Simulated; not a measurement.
**Structure relaxation of KSb₃**

These are results of an electronic-structure code, DFT PBE, scalar-relativistic, plane waves, PAW, not measurements. Cutoff 420 eV, Γ-centred k mesh, Gaussian smearing, no spin polarisation in the final step.

The start puts KSb₃ on the BiF3 (D0_3) structure type (Fm-3m, No. 225), with K in place of Bi, Sb in place of F, at a guessed volume.

```xyz
4
Lattice="0.0000 4.0953 4.0953 4.0953 0.0000 4.0953 4.0953 4.0953 0.0000" Properties=species:S:1:pos:R:3 pbc="T T T"
K     0.0000    0.0000    0.0000
Sb    4.0953    4.0953    4.0953
Sb    2.0476    2.0476    2.0476
Sb    6.1429    6.1429    6.1429
```

Cell and atoms relax at zero pressure; the relaxation can't lower the symmetry of the start.

Energies over the elements count from the elements' standard structures at the same level, with no empirical corrections.

Question: Which crystal results?

Answer: It keeps Fm-3m (No. 225). The result has the BiF3 (D0_3) structure. Conventional cell: a = 7.861 Å. K has 8 Sb at 3.40 Å and 6 Sb at 3.93 Å; Sb on Wyckoff site b (1 atom of the primitive cell) has 8 Sb at 3.40 Å and 6 K at 3.93 Å; Sb on Wyckoff site c (2 atoms of the primitive cell) is coordinated by 4 K at 3.40 Å, 4 Sb at 3.40 Å and 6 Sb at 3.93 Å.

```cif
data_structure
_symmetry_space_group_name_H-M 'Fm-3m'
_symmetry_Int_Tables_number 225
_cell_length_a 7.8607
_cell_length_b 7.8607
_cell_length_c 7.8607
_cell_angle_alpha 90.000
_cell_angle_beta 90.000
_cell_angle_gamma 90.000
_cell_volume 485.72
loop_
_atom_site_label
_atom_site_type_symbol
_atom_site_symmetry_multiplicity
_atom_site_Wyckoff_symbol
_atom_site_fract_x
_atom_site_fract_y
_atom_site_fract_z
_atom_site_occupancy
K1 K 4 a 0.00000 0.00000 0.00000 1
Sb1 Sb 4 b 0.50000 0.00000 0.00000 1
Sb2 Sb 8 c 0.25000 0.75000 0.75000 1
```

Question: What are its volume, energy, density and gap?

Answer: The volume per atom is 30.36 Å³ and the density is 5.53 g/cm³. The energy over the elements is 0.11 eV/atom and the gap on the 10×10×10 mesh is 0 eV (a metal).

The final run used a 10×10×10 mesh on its 4-atom cell and 0.10 eV smearing. The k mesh leaves about 4 meV/atom of noise in metals. Spin–orbit coupling is left out. A structure relaxed within its symmetry needn't be a true minimum. The steps took roughly 110 core-seconds in all.

Cost: 3 runs of about 1.9 core-minutes in all, on Intel Xeon Platinum 8259CL (Skylake/Cascade Lake) (shared hosts).